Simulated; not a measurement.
The calculation used DFT PBE, scalar-relativistic, plane waves, PAW. All cells share a 420 eV cutoff and Γ-centred k meshes spaced about 0.3 Å⁻¹ or finer (0.25 for metals, 2π included). No spin polarisation.

Relaxed forms of Cd2S5:

Cell 1.

Space group P1 (No. 1). a = 4.296 Å, b = 6.613 Å, c = 8.604 Å, α = 85.73°, β = 81.56°, γ = 89.42°
| atom | site | symmetry | x | y | z |
| --- | --- | --- | --- | --- | --- |
| Cd | 1a | 1 | 0.0414 | 0.1189 | 0.8545 |
| Cd | 1a | 1 | 0.5632 | 0.6159 | 0.7986 |
| S | 1a | 1 | 0.0803 | 0.7942 | 0.7267 |
| S | 1a | 1 | 0.9626 | 0.3861 | 0.2947 |
| S | 1a | 1 | 0.2516 | 0.2909 | 0.4567 |
| S | 1a | 1 | 0.5865 | 0.5205 | 0.4281 |
| S | 1a | 1 | 0.5143 | 0.2734 | 0.9398 |

Cell 2.

Space group C2 (No. 5). a = 6.408 Å, b = 5.537 Å, c = 10.258 Å, α = 90.00°, β = 96.07°, γ = 90.00°
```csv
atom,site,symmetry,x,y,z
Cd,4c,1,0.7466,0.3045,0.8558
S,4c,1,0.5907,0.4735,0.2794
S,4c,1,0.1154,0.2218,0.4434
S,2a,2,0.0000,0.5684,0.0000
```

Task: How do gap and energy differ between these forms?

Result: Gaps on the mesh: 2.18 eV for cell 1, 0.97 eV for cell 2. Lowest in energy is cell 1; cell 2 lies 16 meV/atom higher. The lowest form also has the widest gap. Counting S atoms around Cd (those within 1.25 times the shortest such distance or 1.15 times the sum of covalent radii, 1.27 where that leaves under three): cell 1 (P1, 34.4 Å³/atom) has Cd 3 and S–S chains (shortest 2.06 Å); cell 2 (C2, 25.9 Å³/atom) has Cd 4 and S–S units of three or more atoms (shortest 1.98 Å).

Gaps are read on each cell's k mesh and can be smaller between its points; Kohn–Sham gaps at this level usually fall short of measured ones. Weakly bound directions are ill-defined at this level, which has no dispersion term (P1), and this can change margins and order among such cells. With atoms moved at random, cell 1 and cell 2 came back. Some structure types and database cells were kept out of the candidates from the start, so a known form may be missing.

The two forms distribute the same charge differently. In cell 1 the coordinates give CdS sheets separated by endless sulfur chains, which are formally neutral, so it is essentially cadmium sulfide interleaved with elemental sulfur. Cell 2 is a true polysulfide, with isolated sulfide ions and S₄²⁻ units whose ends bind Cd. Both count as Cd(II) with a filled 4d shell, so a gap is expected in each. The narrower gap of cell 2 probably reflects filled lone pairs on sulfide and charged chain ends lying close to empty S–S σ* states, though without projected states this remains an inference.

Three-coordinate Cd is unusual for a sulfide that normally prefers tetrahedral sites, which suggests that cell 1 is a stage towards separation rather than a natural end point. The much denser cell 2 should gain ground under pressure. Neither form is shown to be stable against decomposition into bulk CdS and molecular sulfur, the outcome expected from known Cd–S chemistry.

Wall times, where recorded: PBE cell relaxation (2 runs, 7 atoms), 2 to 9.5 min each on one thread; PBE phonon run, 14 min on 3 threads. They ran on Intel Xeon Platinum 8375C (Ice Lake). Launch command of the longest: `dft run input.yaml --threads 3 --pin off --max-ram 7680MiB --backend cpu --events-out ev --progress --plain --runs-dir out`. The times give a sense of scale, and aren't a controlled comparison. The hosts were shared, and the program was a development build.
